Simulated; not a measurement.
A N vacancy in β-Si3N4, 41 atoms, charge 0 (first site at 0.700, 0.670, 0.417 in fractions of the cell)

All numbers come from an electronic-structure code (PAW, plane waves, no spin–orbit coupling) at the single k point (¼, ¼, ¼) without its symmetry partners. The atoms were relaxed with PBEsol in a fixed cell; other functionals are single points on those atoms unless said otherwise. The valence top and gap of the host come from its small cell on a dense mesh, with the band extrema sought between the mesh points, lined up by the mean potential, PBEsol gap 4.19 eV, HSE06 gap 5.76 eV, r²SCAN gap 4.98 eV.

Cell: a = 7.625 Å, b = 7.625 Å, c = 8.731 Å, α = 90.00°, β = 90.00°, γ = 120.00°.

Nearest atoms after relaxation, from the placed atom (for vacancies from the middle of the vacant sites): Si at 1.52 Å, Si at 1.66 Å, Si at 1.82 Å, N at 2.62 Å, N at 2.70 Å, N at 2.71 Å, N at 2.75 Å, N at 2.86 Å.

Chemical potentials μ are those of reference phases of the elements at zero temperature by the same functional (the usual solids, diamond for C, grey Sn, and the molecules H2, N2, O2, F2, Cl2, Br2 and S8).

```tsv
functional	E(defect) − E(host) − Σ nμ + q·E_VBM (eV)	monopole (eV)	alignment (eV)	formation energy at E_F = VBM (eV)	moment (μB)	wall time, shared host
PBEsol	5.43	0.00	0.00	5.43	1.0	34 s on 7 threads of Neoverse-V2 (relaxation)
```

Estimate the formation energy and moment that HSE06 gives on these atoms.

5.72 eV at E_F = VBM, moment 1.0 μB. r²SCAN gives 5.85 eV.

HSE06 one-electron levels near the gap (the ten most localised at most), from the host's valence top:

| level (eV) | spin | filling | atoms sharing it | element of the atom with most weight |
| --- | --- | --- | --- | --- |
| 1.55 | up | 1.00 | 6.8 | Si |
| 3.51 | down | 0.00 | 6.4 | Si |
| 4.59 | up | 0.00 | 8.7 | Si |
| 4.83 | down | 0.00 | 8.7 | Si |
| 5.20 | up | 0.00 | 12.0 | Si |
| 5.38 | down | 0.00 | 12.9 | spread |

r²SCAN one-electron levels near the gap (the ten most localised at most), from the host's valence top:

```
level (eV)  spin  filling  atoms sharing it  element of the atom with most weight
      1.30    up     1.00               7.0                                    Si
      2.78  down     0.00               6.6                                    Si
      3.69    up     0.00               8.6                                    Si
      3.97  down     0.00               8.5                                    Si
      4.31    up     0.00              11.6                                    Si
      4.51  down     0.00              12.6                                spread
```

All elements are taken at their own reference at once; growth conditions shift these energies, within the limits that competing phases set.

One k point and a cell of this size can leave errors of several tenths of an eV in such numbers.

Removing a neutral N atom breaks three Si–N bonds and leaves three electrons in Si dangling hybrids. Two of them probably pair in a Si–Si bonding combination that lies at or below the valence top, since no doubly filled level appears in the gap. The third accounts for the moment of 1.0 μB and occupies the Si-centred level low in the gap, at 1.55 eV in HSE06.

Its empty spin partner lies far higher, at 3.51 eV, whereas the higher empty pairs split only slightly. This is the mark of a localised, singly occupied orbital: exchange acts most strongly within the orbital that holds the unpaired electron. The nonlocal exchange in HSE06 probably explains why this splitting is wider than in r²SCAN.

Both functionals thus describe a deep paramagnetic centre, not a shallow donor. A half-filled level of this kind suggests that the vacancy could capture either an electron or a hole, in keeping with the known charge trapping in silicon nitride, but one-electron levels of the neutral state don't give the thermodynamic transition levels.
